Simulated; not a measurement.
The system is HgO.

```
CELL_PARAMETERS angstrom
3.38139 0.00000 0.00000
0.00000 3.38139 0.00000
0.00000 0.00000 3.38139
ATOMIC_POSITIONS crystal
Hg 0.50000 0.50000 0.50000
O 0.00000 0.00000 0.00000
```

The cell was built by a generator and needn't be a form met in nature.

| Quantity | Value |
| --- | --- |
| Program | unnamed code |
| Task | relaxation of cell and atoms |
| Functional | PBEsol |
| Potentials or basis | built-in PAW |
| Cutoff | 420 eV (not typed: the program's choice for these potentials) |
| k mesh | 8 × 8 × 8 |
| Occupations | fermi-dirac, width 0.05 eV |
| Spin | no spin polarisation |

At the start: volume 19.33 Å³/atom.

Task: How do energy, volume and symmetry change on relaxing?

Result: It ends after 8 steps and the volume is 13.00 Å³/atom (-32.7 %); space group Pm-3m (No. 221, to 0.05 Å).

Step by step:
| step | energy change (eV) | largest force (eV/Å) | volume (Å³) |
| --- | --- | --- | --- |
| 1 | 0.0000 | 0.0000 | 38.66 |
| 2 | -0.6689 | 0.0000 | 33.28 |
| 3 | -1.1377 | 0.0000 | 28.42 |
| 4 | -1.2193 | 0.0000 | 25.60 |
| 5 | -1.2222 | 0.0000 | 26.10 |
| 6 | -1.2146 | 0.0000 | 26.10 |
| 7 | -1.2150 | 0.0000 | 26.01 |
| 8 | -1.2147 | 0.0000 | 26.01 |

Final structure:
```
Hg O
1.0
     2.96276    0.00000    0.00000
     0.00000    2.96276    0.00000
     0.00000    0.00000    2.96276
Hg O
1 1
Direct
  0.50000 0.50000 0.50000
  0.00000 0.00000 0.00000
```

Caveat: the volume moved by over 15 %; the plane-wave basis is chosen anew once the cell has moved, so the energies of steps on either side of that aren't comparable; the pressure holds a Pulay correction of +0.5 GPa for the finite cutoff; the PAW data sets come from PBE, with cores solved anew for the run's functional, which leaves a small shift of forces and pressure.

Time and hardware: the PBEsol cell relaxation behind this (2 atoms in its input) took 4.8 s (wall time) on 2 threads of Arm Neoverse V2, with a peak memory of 0.3 GiB. Command: `dft run input.yaml --threads 2 --pin off --max-ram 5632MiB --backend cpu --events-out ev --progress --plain --runs-dir out`. The host was shared, and the program was a development build.
